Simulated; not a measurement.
The calculation used an electronic-structure code, DFT PBE, scalar-relativistic, plane waves, PAW. All cells share a 420 eV cutoff and Γ-centred k meshes spaced about 0.3 Å⁻¹ or finer (0.25 for metals, 2π included). No spin polarisation.

Relaxed structures of Zr4B2S, with energies over the first row. Coordination counts B or S atoms around Zr (for each partner element, those within 1.25 times its shortest distance or 1.15 times the sum of covalent radii, where it is the nearest in units of that sum or under 1.3; a slash parts the counts of unlike sites).

```tsv
#	form	sites	V (Å³/atom)	coordination	ΔE (meV/atom)
1	P2/m	Zr 2n, 2m; B 1g, 1f; S 1a	17.7	Zr 4/5	0
2	R-3m	Zr 6c, 6c; B 6c; S 3b	17.3	Zr 3/6	72
```

A further structure, relaxed alike:

```cif
data_structure
_symmetry_space_group_name_H-M 'P 1'
_symmetry_Int_Tables_number 1
_cell_length_a 6.0012
_cell_length_b 3.4742
_cell_length_c 6.4682
_cell_angle_alpha 90.000
_cell_angle_beta 108.345
_cell_angle_gamma 90.000
_cell_volume 128.00
loop_
_atom_site_label
_atom_site_type_symbol
_atom_site_fract_x
_atom_site_fract_y
_atom_site_fract_z
_atom_site_occupancy
Zr1 Zr 0.40380 0.00000 0.21192 1
Zr2 Zr 0.90504 0.50000 0.21209 1
Zr3 Zr 0.59190 0.00000 0.79113 1
Zr4 Zr 0.09744 0.50000 0.79522 1
B1 B 0.99644 0.00000 0.99984 1
B2 B 0.49991 0.50000 0.99656 1
S1 S 0.67549 0.50000 0.50325 1
```

Problem. Place it among the others.

Solution. It is the highest, 102 meV/atom above row 1, with space group Pm (No. 6) and 18.3 Å³/atom. Counting B or S atoms around Zr, this cell and row 1 both have Zr 4/5. Zr on its first site is surrounded by 3 B at 2.40–2.41 Å and 2 S at 2.70 Å; Zr on its second site is surrounded by 3 B at 2.38–2.39 Å and 1 S at 2.66 Å; B on its first site is surrounded by 6 Zr at 2.38–2.40 Å; around S lie 6 Zr at 2.64–2.71 Å; 3 more sites not described.

Trial moments fell under 0.15 μB along the way in P2/m, R-3m and Pm; another start might hold them. With atoms moved at random, row 1 came back. Row 2 and the further cell had no clear such test and can be saddle points.

Wall time of the runs, where recorded: PBE single point (3 runs, 7 atoms), 88 s to 3.1 min each on one thread; PBE cell relaxation (3 runs, 7 atoms), 11 to 22 min each on one thread; PBE phonon run, 29 min on 3 threads. They ran on Intel Xeon at 2.5 GHz (Skylake/Cascade Lake). Launch command of the longest: `dft run input.yaml --threads 3 --pin off --max-ram 7680MiB --backend cpu --events-out ev --progress --plain --runs-dir out`. This isn't a like-for-like benchmark. The hosts were shared with other jobs. The program was a development build.
